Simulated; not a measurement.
A relaxed cell of Al2O3 is given with its symmetry left out. The cell was found from a structure generator's guess, not taken from experiment.

Computed with DFT PBE, scalar-relativistic, plane waves, PAW. Cutoff 420 eV, Γ-centred mesh, Gaussian smearing, no spin polarisation.

```
Al O
1.0
    -1.35259    4.39160    2.51311
     1.35259   -4.39160    2.51311
     1.35259    4.39160   -2.51311
Al O
2 3
Direct
  0.12372 0.28497 0.83875
  0.44622 0.28497 0.16125
  0.25451 0.75451 0.50000
  0.20568 0.96146 0.24422
  0.71724 0.96146 0.75578
```

The zero of energy is the elements' standard structures at the same level (O₂ as a molecule); no fitted shifts are applied.

Task: Find its symmetry and describe it.

Result: Imm2 (No. 44). Conventional cell: a = 2.705 Å, b = 8.783 Å, c = 5.026 Å. Al has 3 O at 1.78–1.82 Å and 2 O at 1.96 Å; O on a site of symmetry mm2 is surrounded by 4 Al at 1.96 Å; around O on a site of symmetry m lie 3 Al at 1.78–1.82 Å.

Task: What is its formation energy per atom?

Result: −2.868 eV/atom. It lies below the elements, which doesn't yet make it stable against other compounds or structures.

Task: Is it a metal?

Result: No, the gap on the 8×6×4 mesh is 4.17 eV.

The last run used an 8×6×4 mesh (in the run's order of axes) for its 10-atom cell and Gaussian smearing of 0.02 eV. The end has P2_1 (No. 4) at a tolerance of 0.01 Å; the cell shown is made exact in the group found at 0.02 Å. Kohn–Sham gaps at this level usually fall short of measured ones. This cell was reached by moving the atoms of another relaxed cell at random and relaxing again, last within the group found; it had no such test of its own.

Wall-clock times with 10 atoms in the input, where recorded: PBE single point, 7.6 s; PBE cell relaxation (2 runs), 76 s to 1.9 min each. They ran on one thread of Arm Neoverse V2. Launch command: `dft run input.yaml --threads 1 --pin off --max-ram 2048MiB --backend cpu --events-out ev --progress --plain --runs-dir out`. The times give a sense of scale, and aren't a controlled comparison. The hosts were shared with other jobs. The program was a development build.
